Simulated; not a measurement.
# Relaxing an invented Si6C structure

All numbers below come from an electronic-structure code, DFT PBE, scalar-relativistic, plane waves, PAW. Cutoff 420 eV, Gaussian smearing, Γ-centred meshes. Cell and atoms relax first on a coarse mesh, the cell is then made exact in the group found at 0.06 to 0.08 Å, and last on a converged mesh; the steps can't lower the symmetry of their start. No spin polarisation.

This trial cell of Si6C was written down by chemical analogy (I4_1/amd, No. 141). Its size is a guess.

```cif
data_structure
_symmetry_space_group_name_H-M 'I4_1/amd:1'
_symmetry_Int_Tables_number 141
_cell_length_a 3.5600
_cell_length_b 3.5600
_cell_length_c 35.0000
_cell_angle_alpha 90.000
_cell_angle_beta 90.000
_cell_angle_gamma 90.000
_cell_volume 443.58
loop_
_atom_site_label
_atom_site_type_symbol
_atom_site_symmetry_multiplicity
_atom_site_Wyckoff_symbol
_atom_site_fract_x
_atom_site_fract_y
_atom_site_fract_z
_atom_site_occupancy
Si1 Si 8 e 0.00000 0.50000 0.39286 1
Si2 Si 8 e 0.00000 0.00000 0.42857 1
Si3 Si 8 e 0.50000 0.00000 0.46429 1
C1 C 4 a 0.00000 0.00000 0.00000 1
```

The zero of energy is the elements' standard structures at the same level; no fitted shifts are applied.

Question: Which structure results?

Answer: The symmetry stays I4_1/amd (No. 141). The volume per atom grows by 8.6 %, from 15.8 to 17.2 Å³. The shortest distance goes from 2.18 Å (Si–C and Si–Si) to 2.07 Å (Si–C). Conventional cell: a = 3.635 Å, c = 36.457 Å. Si on its first site is surrounded by 4 Si at 2.31 Å; Si on its second site is surrounded by 4 Si at 2.31–2.32 Å; Si on its third site has 2 C at 2.07 Å and 2 Si at 2.32 Å; around C lie 4 Si at 2.07 Å.

```cif
data_structure
_symmetry_space_group_name_H-M 'I4_1/amd:1'
_symmetry_Int_Tables_number 141
_cell_length_a 3.6352
_cell_length_b 3.6352
_cell_length_c 36.4572
_cell_angle_alpha 90.000
_cell_angle_beta 90.000
_cell_angle_gamma 90.000
_cell_volume 481.77
loop_
_atom_site_label
_atom_site_type_symbol
_atom_site_symmetry_multiplicity
_atom_site_Wyckoff_symbol
_atom_site_fract_x
_atom_site_fract_y
_atom_site_fract_z
_atom_site_occupancy
Si1 Si 8 e 0.00000 0.50000 0.39462 1
Si2 Si 8 e 0.00000 0.00000 0.43351 1
Si3 Si 8 e 0.50000 0.00000 0.47289 1
C1 C 4 a 0.00000 0.00000 0.00000 1
```

Question: Give its energy and gap.

Answer:

| Property | Result |
| --- | --- |
| Formation energy | +0.23 eV/atom |
| Gap on the 12×12×12 mesh of the 14-atom cell | 0 eV (the bands overlap slightly) |

The separate elements lie lower, so it is unstable against them.

The last run used Gaussian smearing of 0.10 eV. The zero gap may come from the functional, which often closes small gaps. The reference form of C is held partly by dispersion forces, which this level lacks. A structure relaxed within its symmetry needn't be a true minimum. Another cell of the same search, in R-3, lies 31 meV/atom lower, so this cell isn't the stable form at this level.

Wall-clock times with 14 atoms in the input, where recorded: PBE single point (2 runs), 46 to 51 s each; PBE cell relaxation (3 runs), 30 s to 5.2 min each. They ran on one thread of Intel Xeon 6975P-C (Granite Rapids). Launch command: `dft run input.yaml --threads 1 --pin off --max-ram 2560MiB --backend cpu --events-out ev --progress --plain --runs-dir out`. This isn't a like-for-like benchmark. The hosts were shared, and the program was a development build.
